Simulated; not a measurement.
# LaCo2B2 (element-swapped structure): how the settings move a single-point run

Aim: see which settings change the result for LaCo2B2 (element-swapped structure), by how much, and at what cost.

Program: an electronic-structure code. Level of theory: reference: DFT r2SCAN, plane waves, PAW, scalar-relativistic, no spin polarisation. These are calculated values, not measurements.

**1. The structure to begin with**

It takes space group I4/mmm (No. 139, tetragonal). The conventional cell has a = 3.727 Å, b = 3.727 Å, c = 9.327 Å, α = 90.00°, β = 90.00°, γ = 90.00°. B (site symmetry 4mm) has 4 Co at 2.22 Å and 1 B at 2.24 Å and 4 La at 2.86 Å as nearest neighbours. La (site symmetry 4/mmm) has 8 B at 2.86 Å and 8 Co at 2.99 Å as nearest neighbours. Around Co (site symmetry -4m2) lie 4 B at 2.22 Å.

As a file:

```cif
data_structure
_symmetry_space_group_name_H-M 'I4/mmm'
_symmetry_Int_Tables_number 139
_cell_length_a 3.7272
_cell_length_b 3.7272
_cell_length_c 9.3273
_cell_angle_alpha 90.000
_cell_angle_beta 90.000
_cell_angle_gamma 90.000
_cell_volume 129.57
loop_
_atom_site_label
_atom_site_type_symbol
_atom_site_symmetry_multiplicity
_atom_site_Wyckoff_symbol
_atom_site_fract_x
_atom_site_fract_y
_atom_site_fract_z
_atom_site_occupancy
B1 B 4 e 0.50000 0.50000 0.88000 1
La1 La 2 a 0.00000 0.00000 0.00000 1
Co1 Co 4 d 0.50000 0.00000 0.75000 1
```

**2. The reference run**

Input file input.yaml:

```yaml
crystal:
  lattice:
    - [0.0, 3.727159, 0.0]
    - [3.727159, 0.0, 0.0]
    - [1.863579, 1.863579, -4.663655]
  atoms:
    - { symbol: B, position: [0.38, 0.38, 0.24] }
    - { symbol: B, position: [0.62, 0.62, 0.76] }
    - { symbol: La, position: [0.0, 0.0, 0.0] }
    - { symbol: Co, position: [0.75, 0.25, 0.5] }
    - { symbol: Co, position: [0.25, 0.75, 0.5] }
  symmetry: { tolerance: 0.0003 }
kpoints:
  mp_grid: { grid: [5, 5, 5], shift: [0, 0, 0] }
magnetization:
  spin_polarized: false
scf:
  occupations: { method: fermi_dirac }
hamiltonian:
  pseudopotentials: { kind: paw }
  xc: r2scan
basis:
  ecutwfc: 500
output:
  forces: true
  stress: true
  eigenvalues: true
```

On the command line:

```
> dft run input.yaml --threads 1 --pin off --max-ram 2560MiB --backend cpu --events-out ev --progress --plain --runs-dir out
```

The program printed (excerpt; [...] marks lines left out):

```text
Warning: RAYON_NUM_THREADS=1 ignored (pool sized by the plan → 1); use --threads N
[...]
Pseudopotentials: kind: paw
Pseudopotential: B, paw, valence charge 3, recommended cutoff 500 eV (meta_gga), B.paw
Pseudopotential: La, paw, valence charge 11, recommended cutoff 500 eV (meta_gga), La.paw
Pseudopotential: Co, paw, valence charge 17, recommended cutoff 500 eV (meta_gga), Co.paw
Functional definition: r2SCAN
[...]
Crystal: 5 atoms, lattice volume = 64.786 Å³
Basis set: ecut = 500 eV, 1653 PW (Γ), exchange–correlation on 120×120×160 points (64 copies of the dense FFT grid, shifted against one another)
Bands: 31, of which v1, the nominal top of the filled ones, is band 26 counted from 1 (25 counted from 0)
Symmetry: 16 space group operations
Space group: I4/mmm (ITA 139), of the structure as read, at distance tolerance 1.2e-3 Å
k-points: 18 of 125
[...]
SCF iter   1: F=—  HF=-16841.320715 eV  |F-HF|=—  |Δ(HF+E_count)|=         —  Δρ=4.15e-2  dr2=1.12e0  dr2_τ=1.51e-1  ethr=1.77e-3  ⟨swp⟩=5.1  Hψ=2127  notcnv=0
[...]
SCF iter  11: F=-16841.438930 eV  HF=-16841.438930 eV  |F-HF|=2.67e-9  |Δ(HF+E_count)|=   4.70e-9  Δρ=3.16e-6  dr2=5.02e-9  dr2_τ=6.27e-10  ethr=1.96e-10  ⟨swp⟩=4.7  Hψ=2024  notcnv=0
[...]
SCF converged after 11 iterations
Free energy (F): -16841.438930 eV
[...]
E sigma→0 (E₀):  -16841.402231 eV
Entropy (-TS):   -0.073398 eV (-14.680 meV/atom)
Fermi energy:    14.426190 eV
[...]
--- Forces (eV/Å), atoms counted from 1 ---
  atom   1  B     -0.00000012    -0.00000012    -2.20868717
  atom   2  B      0.00000012     0.00000012     2.20868717
  atom   3  La     0.00000000     0.00000000     0.00000000
  atom   4  Co    -0.00000000    -0.00000000    -0.00000000
  atom   5  Co     0.00000000     0.00000000     0.00000000
[...]
--- Stress (GPa, compression-positive) ---
       -9.155409      -0.000000      -0.000000
       -0.000000      -9.155409      -0.000000
       -0.000000      -0.000000     -12.016968
  P = ⅓ Tr σ = -10.1093 GPa (-101.093 kbar)
--- Band table (eV; the first three rows and the last of 18) ---
[...]
```

Run time: 10 s. Hardware: 1 thread of Arm Neoverse V1, shared host; peak memory 0.53 GiB.

**3. Variant: symmetry.detect false, n_extra_bands 32, tolerance left out**

Edit input.yaml of step 2 so:

```diff
@@ -11,3 +11,3 @@
     - { symbol: Co, position: [0.25, 0.75, 0.5] }
-  symmetry: { tolerance: 0.0003 }
+  symmetry: { detect: false }
 kpoints:
@@ -18,2 +18,3 @@
   occupations: { method: fermi_dirac }
+  n_extra_bands: 32
 hamiltonian:
```

On the command line:

```
> dft run input.yaml --threads 1 --pin off --max-ram 2560MiB --backend cpu --events-out ev --progress --plain --runs-dir out
```

The program printed (excerpt; [...] marks lines left out):

```text
Warning: RAYON_NUM_THREADS=1 ignored (pool sized by the plan → 1); use --threads N
scf.n_extra_bands = 32 over 26 filled bands (N_el = 51.0): the run solves 58 bands
[...]
Pseudopotentials: kind: paw
Pseudopotential: B, paw, valence charge 3, recommended cutoff 500 eV (meta_gga), B.paw
Pseudopotential: La, paw, valence charge 11, recommended cutoff 500 eV (meta_gga), La.paw
Pseudopotential: Co, paw, valence charge 17, recommended cutoff 500 eV (meta_gga), Co.paw
Functional definition: r2SCAN
[...]
Crystal: 5 atoms, lattice volume = 64.786 Å³
Basis set: ecut = 500 eV, 1653 PW (Γ), exchange–correlation on 120×120×160 points (64 copies of the dense FFT grid, shifted against one another)
Bands: 58, of which v1, the nominal top of the filled ones, is band 26 counted from 1 (25 counted from 0)
Symmetry: 1 space group operations
k-points: 63 of 125 (time reversal used)
[...]
SCF iter  12: F=-16841.438930 eV  HF=-16841.438930 eV  |F-HF|=6.95e-8  |Δ(HF+E_count)|=   3.41e-8  Δρ=1.30e-5  dr2=8.60e-8  dr2_τ=7.23e-9  ethr=1.96e-10  ⟨swp⟩=10.6  Hψ=21465  notcnv=0
[...]
SCF converged after 12 iterations
Free energy (F): -16841.438930 eV
[...]
E sigma→0 (E₀):  -16841.402232 eV
Entropy (-TS):   -0.073396 eV (-14.679 meV/atom)
Fermi energy:    14.426150 eV
[...]
--- Forces (eV/Å), atoms counted from 1 ---
  atom   1  B      0.00000235     0.00000236    -2.20871093
  atom   2  B     -0.00000235    -0.00000235     2.20871092
  atom   3  La     0.00000000     0.00000002    -0.00000003
  atom   4  Co     0.00000015    -0.00000022    -0.00000008
  atom   5  Co    -0.00000016     0.00000011    -0.00000004
[...]
--- Stress (GPa, compression-positive) ---
       -9.154450      -0.000000      -0.000009
       -0.000000      -9.154450      -0.000009
       -0.000009      -0.000009     -12.016776
  P = ⅓ Tr σ = -10.1086 GPa (-101.086 kbar)
--- Band table (eV; the first three rows and the last of 63) ---
[...]
```

Wall time 71 s (1 thread of Arm Neoverse V1, shared host); peak memory 0.61 GiB.

With the changed use of symmetry and band count the energy agrees within 0.5 meV/atom. Cost: 12 SCF cycles against 11, 71 s against 10 s.

**4. Changed: xc lda**

Edit input.yaml of step 2 so:

```diff
@@ -20,3 +20,3 @@
   pseudopotentials: { kind: paw }
-  xc: r2scan
+  xc: lda
 basis:
```

On the command line:

```
> dft run input.yaml --threads 1 --pin off --max-ram 2560MiB --backend cpu --events-out ev --progress --plain --runs-dir out
```

The program printed (excerpt; [...] marks lines left out):

```text
Warning: RAYON_NUM_THREADS=1 ignored (pool sized by the plan → 1); use --threads N
[...]
Pseudopotentials: kind: paw
Pseudopotential: B, paw, valence charge 3, recommended cutoff 420 eV (normal), B.paw
Pseudopotential: La, paw, valence charge 11, recommended cutoff 420 eV (normal), La.paw
Pseudopotential: Co, paw, valence charge 17, recommended cutoff 420 eV (normal), Co.paw
Functional definition: SPW92
[...]
Crystal: 5 atoms, lattice volume = 64.786 Å³
Basis set: ecut = 500 eV, 1653 PW (Γ)
Bands: 31, of which v1, the nominal top of the filled ones, is band 26 counted from 1 (25 counted from 0)
Symmetry: 16 space group operations
Space group: I4/mmm (ITA 139), of the structure as read, at distance tolerance 1.2e-3 Å
k-points: 18 of 125
[...]
SCF iter   1: F=—  HF=-16502.309290 eV  |F-HF|=—  |Δ(HF+E_count)|=         —  Δρ=6.67e-3  dr2=4.73e-2  ethr=1.77e-3  ⟨swp⟩=4.8  Hψ=2090  notcnv=0
[...]
SCF iter   7: F=-16502.299158 eV  HF=-16502.299158 eV  |F-HF|=1.39e-8  |Δ(HF+E_count)|=   3.49e-8  Δρ=8.26e-6  dr2=2.99e-8  ethr=1.96e-10  ⟨swp⟩=6.4  Hψ=2379  notcnv=0
[...]
SCF converged after 7 iterations
Free energy (F): -16502.299158 eV
[...]
E sigma→0 (E₀):  -16502.257917 eV
Entropy (-TS):   -0.082482 eV (-16.496 meV/atom)
Fermi energy:    14.123831 eV
[...]
--- Forces (eV/Å), atoms counted from 1 ---
  atom   1  B     -0.00000011    -0.00000011    -2.05856203
  atom   2  B      0.00000011     0.00000011     2.05856203
  atom   3  La     0.00000000     0.00000000     0.00000000
  atom   4  Co    -0.00000000    -0.00000000    -0.00000000
  atom   5  Co     0.00000000     0.00000000    -0.00000000
[...]
--- Stress (GPa, compression-positive) ---
      -17.352511      -0.000000      -0.000000
       -0.000000     -17.352511      -0.000000
       -0.000000      -0.000000     -19.687957
  P = ⅓ Tr σ = -18.1310 GPa (-181.310 kbar)
--- Band table (eV; the first three rows and the last of 18) ---
[...]
```

Wall time 3.6 s (1 thread of Arm Neoverse V1, shared host); peak memory 0.36 GiB.

A change of functional puts the total energy on another scale; the pressure goes from -10.1 to -18.1 GPa and the largest force goes from 2.21 to 2.06 eV/Å. At this fixed cell a lower pressure means that this functional prefers a smaller volume than the reference. Cost: 7 SCF cycles against 11, 3.6 s against 10 s.

**5. Changing settings: mp_grid.grid [8, 8, 8]**

Edit input.yaml of step 2 so:

```diff
@@ -13,3 +13,3 @@
 kpoints:
-  mp_grid: { grid: [5, 5, 5], shift: [0, 0, 0] }
+  mp_grid: { grid: [8, 8, 8], shift: [0, 0, 0] }
 magnetization:
```

On the command line:

```
> dft run input.yaml --threads 1 --pin off --max-ram 2560MiB --backend cpu --events-out ev --progress --plain --runs-dir out
```

The program printed (excerpt; [...] marks lines left out):

```text
Warning: RAYON_NUM_THREADS=1 ignored (pool sized by the plan → 1); use --threads N
[...]
Pseudopotentials: kind: paw
Pseudopotential: B, paw, valence charge 3, recommended cutoff 500 eV (meta_gga), B.paw
Pseudopotential: La, paw, valence charge 11, recommended cutoff 500 eV (meta_gga), La.paw
Pseudopotential: Co, paw, valence charge 17, recommended cutoff 500 eV (meta_gga), Co.paw
Functional definition: r2SCAN
[...]
Crystal: 5 atoms, lattice volume = 64.786 Å³
Basis set: ecut = 500 eV, 1653 PW (Γ), exchange–correlation on 120×120×160 points (64 copies of the dense FFT grid, shifted against one another)
Bands: 31, of which v1, the nominal top of the filled ones, is band 26 counted from 1 (25 counted from 0)
Symmetry: 16 space group operations
Space group: I4/mmm (ITA 139), of the structure as read, at distance tolerance 1.2e-3 Å
k-points: 59 of 512
[...]
the search or the solves at the SCF's close seem to have found levels that the self-consistency loop had missed (the run counts 1). By its estimate they hold under 1e-12 electrons; where the run keeps them, the occupations were computed again with them
[...]
SCF converged after 11 iterations
Free energy (F): -16841.424997 eV
[...]
E sigma→0 (E₀):  -16841.381907 eV
Entropy (-TS):   -0.086179 eV (-17.236 meV/atom)
Fermi energy:    14.429379 eV
[...]
--- Forces (eV/Å), atoms counted from 1 ---
  atom   1  B     -0.00000012    -0.00000012    -2.16838923
  atom   2  B      0.00000012     0.00000012     2.16838923
  atom   3  La     0.00000000    -0.00000000     0.00000000
  atom   4  Co    -0.00000000    -0.00000000    -0.00000000
  atom   5  Co     0.00000000     0.00000000     0.00000000
[...]
--- Stress (GPa, compression-positive) ---
       -9.156638      -0.000000      -0.000000
       -0.000000      -9.156638      -0.000000
       -0.000000      -0.000000     -11.986332
  P = ⅓ Tr σ = -10.0999 GPa (-100.999 kbar)
--- Band table (eV; the first three rows and the last of 59) ---
[...]
```

Run time: 29 s. Hardware: 1 thread of Arm Neoverse V1, shared host; peak memory 0.58 GiB.

Changing the k-point mesh moves the energy by +2.8 meV/atom, and the largest force goes from 2.21 to 2.17 eV/Å. The energy is not variational in the mesh, so the sign tells nothing. Cost: 29 s against 10 s.

**6. Changed: eigensolver.kind davidson, basis.precision f64, accuracy medium**

Edit input.yaml of step 2 so:

```diff
@@ -18,2 +18,3 @@
   occupations: { method: fermi_dirac }
+  eigensolver: { kind: davidson }
 hamiltonian:
@@ -23,2 +24,3 @@
   ecutwfc: 500
+  precision: f64
 output:
@@ -27 +29,2 @@
   eigenvalues: true
+accuracy: medium
```

On the command line:

```
> dft run input.yaml --threads 1 --pin off --max-ram 2560MiB --backend cpu --events-out ev --progress --plain --runs-dir out
```

The program printed (excerpt; [...] marks lines left out):

```text
Warning: RAYON_NUM_THREADS=1 ignored (pool sized by the plan → 1); use --threads N
[...]
Pseudopotentials: kind: paw
Pseudopotential: B, paw, valence charge 3, recommended cutoff 500 eV (meta_gga), B.paw
Pseudopotential: La, paw, valence charge 11, recommended cutoff 500 eV (meta_gga), La.paw
Pseudopotential: Co, paw, valence charge 17, recommended cutoff 500 eV (meta_gga), Co.paw
Functional definition: r2SCAN
[...]
Crystal: 5 atoms, lattice volume = 64.786 Å³
Basis set: ecut = 500 eV, 1653 PW (Γ), exchange–correlation on 120×120×160 points (64 copies of the dense FFT grid, shifted against one another)
Bands: 31, of which v1, the nominal top of the filled ones, is band 26 counted from 1 (25 counted from 0)
Symmetry: 16 space group operations
Space group: I4/mmm (ITA 139), of the structure as read, at distance tolerance 1.2e-3 Å
k-points: 18 of 125
[...]
SCF iter   1: F=—  HF=-16841.316541 eV  |F-HF|=—  |Δ(HF+E_count)|=         —  Δρ=4.16e-2  dr2=1.11e0  dr2_τ=1.52e-1  ethr=1.77e-3  ⟨swp⟩=5.3  Hψ=2657  notcnv=0
[...]
SCF iter  11: F=-16841.438930 eV  HF=-16841.438930 eV  |F-HF|=4.08e-8  |Δ(HF+E_count)|=   2.32e-7  Δρ=6.32e-6  dr2=4.17e-8  dr2_τ=1.04e-9  ethr=5.97e-10  ⟨swp⟩=4.5  Hψ=1489  notcnv=0
[...]
SCF converged after 11 iterations
Free energy (F): -16841.438930 eV
[...]
E sigma→0 (E₀):  -16841.402230 eV
Entropy (-TS):   -0.073401 eV (-14.680 meV/atom)
Fermi energy:    14.426230 eV
[...]
--- Forces (eV/Å), atoms counted from 1 ---
  atom   1  B     -0.00000012    -0.00000012    -2.20860963
  atom   2  B      0.00000012     0.00000012     2.20860963
  atom   3  La    -0.00000000     0.00000000     0.00000000
  atom   4  Co    -0.00000000    -0.00000000    -0.00000000
  atom   5  Co     0.00000000     0.00000000     0.00000000
[...]
--- Stress (GPa, compression-positive) ---
       -9.156396      -0.000000      -0.000000
       -0.000000      -9.156396      -0.000000
       -0.000000      -0.000000     -12.016512
  P = ⅓ Tr σ = -10.1098 GPa (-101.098 kbar)
--- Band table (eV; the first three rows and the last of 18) ---
[...]
```

It took 15 s on 1 thread of Arm Neoverse V1, shared host; peak memory 0.52 GiB.

Energy and cycle count are those of the reference, so the change (solver and arithmetic precision) left the result and the number of cycles as they were. Cost: 15 s against 10 s.

**7. All runs together**

```csv
run,ending,energy change,pressure (GPa),gap (eV),force (eV/Å),cycles,time
reference,converged,0,-10.1,0.00,2.21,11,10 s
"1: symmetry.detect false, n_extra_bands 32, tolerance left out",converged,0.0 meV/atom,-10.1,0.00,2.21,12,71 s
2: xc lda,converged,not comparable,-18.1,0.00,2.06,7,3.6 s
"3: mp_grid.grid [8, 8, 8]",converged,+2.8 meV/atom,-10.1,0.00,2.17,11,29 s
"4: eigensolver.kind davidson, basis.precision f64, accuracy medium",converged,0.0 meV/atom,-10.1,0.00,2.21,11,15 s
```

Residual by cycle in the longest SCF loop of each run; runs are numbered as in the table. The quantity is the density residual dr2, in eV.

```csv
cycle,reference,run 1,run 2,run 3,run 4
1,1.12,1.09,0.0473,1.12,1.11
2,1.91,1.8,0.0195,2.08,1.81
3,0.116,0.0956,1.7e-4,0.142,0.228
4,0.0568,0.065,3.1e-5,0.0689,0.0534
5,0.00165,0.00188,2.8e-6,0.00151,0.0154
6,7.8e-4,0.0286,1.3e-7,6.6e-4,1.9e-4
7,5.2e-4,0.00246,3.0e-8,4.9e-4,5.9e-4
8,1.4e-6,5.1e-4,-,1.0e-6,4.7e-5
9,6.7e-7,1.7e-6,-,5.7e-7,4.1e-6
10,1.5e-7,7.5e-7,-,1.2e-7,2.7e-6
11,5.0e-9,6.9e-7,-,5.1e-9,4.2e-8
12,-,8.6e-8,-,-,-
```

What this shows: Of the converged runs whose energies compare with the reference's, «mp_grid.grid [8, 8, 8]» moves the energy most (+2.8 meV/atom). The pressure spans -18.1 to -10.1 GPa over the reference and the converged variants. Of the variants the dearest is «symmetry.detect false, n_extra_bands 32, tolerance left out» (71 s), the cheapest «xc lda» (3.6 s), on a shared host. The reference has no spin polarisation; with Co present, a magnetic state may lie lower.

Caveats on the reference run: its mesh is coarse for a cell with so small a gap or none; the cell is far from equilibrium (-10 GPa, forces up to 2.2 eV/Å), so its values aren't those of the relaxed material; the structure is made up and not relaxed.
